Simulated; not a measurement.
Method: DFT PBE, scalar-relativistic, plane waves, PAW. All cells share a 420 eV cutoff and Γ-centred k meshes spaced about 0.3 Å⁻¹ or finer (0.25 for metals, 2π included). No spin polarisation.

These are static total energies at zero pressure.

Two forms of Be4ZnTe were relaxed alike.

A. Space group Cmmm (No. 65), orthorhombic, a = 4.305 Å, b = 10.920 Å, c = 3.777 Å. Be on a site of symmetry m2m has 6 Be at 2.18 Å and 1 Te at 2.57 Å; Be on a site of symmetry 2/m is surrounded by 6 Be at 2.15–2.18 Å and 2 Zn at 2.93 Å; Zn is surrounded by 4 Te at 2.86 Å, 4 Be at 2.93 Å and 4 Be at 3.45 Å; Te is surrounded by 2 Be at 2.57 Å and 4 Zn at 2.86 Å.

B. Space group P3 (No. 143), trigonal, a = 3.771 Å, c = 7.146 Å. Around Be on a site of symmetry 1 lie 7 Be at 2.17–2.28 Å and 1 Zn at 2.40 Å; around Be on a site of symmetry 3 lie 3 Be at 2.28 Å and 3 Te at 2.47 Å; Zn is surrounded by 3 Be at 2.40 Å; Te has 3 Be at 2.47 Å and 3 Zn at 2.99 Å.

Task: Which form is favoured at zero pressure, and by what margin per atom?

Result: B is lower, by 107 meV/atom. A has space group Cmmm (No. 65), 14.8 Å³/atom and no gap on its mesh; B has space group P3 (No. 143), 14.7 Å³/atom and no gap. Even the lower one lies +0.22 eV/atom against the reference forms of the elements (uncorrected), so neither is stable at this level. Both come from trial cells of a structure search, whose lowest cell (Cm, 14.6 Å³/atom) lies 90 meV/atom below the lower of the two.

These runs have no spin–orbit coupling, which can matter for Te. With atoms moved at random, B (by 90 meV/atom) fell into a lower structure. A had no clear such test and can be a saddle point. Some types were kept out of the candidates beforehand, so the set may lack a known form.

Cost: 3 of the runs behind this (PBE cell relaxation; inputs of 6 atoms) needed 34 to 88 s of wall time each, on one thread of Intel Xeon 6975P-C (Granite Rapids). Launch command: `dft run input.yaml --threads 1 --pin off --max-ram 2560MiB --backend cpu --events-out ev --progress --plain --runs-dir out`. The hosts were shared, so the times are rough. The program was a development build.
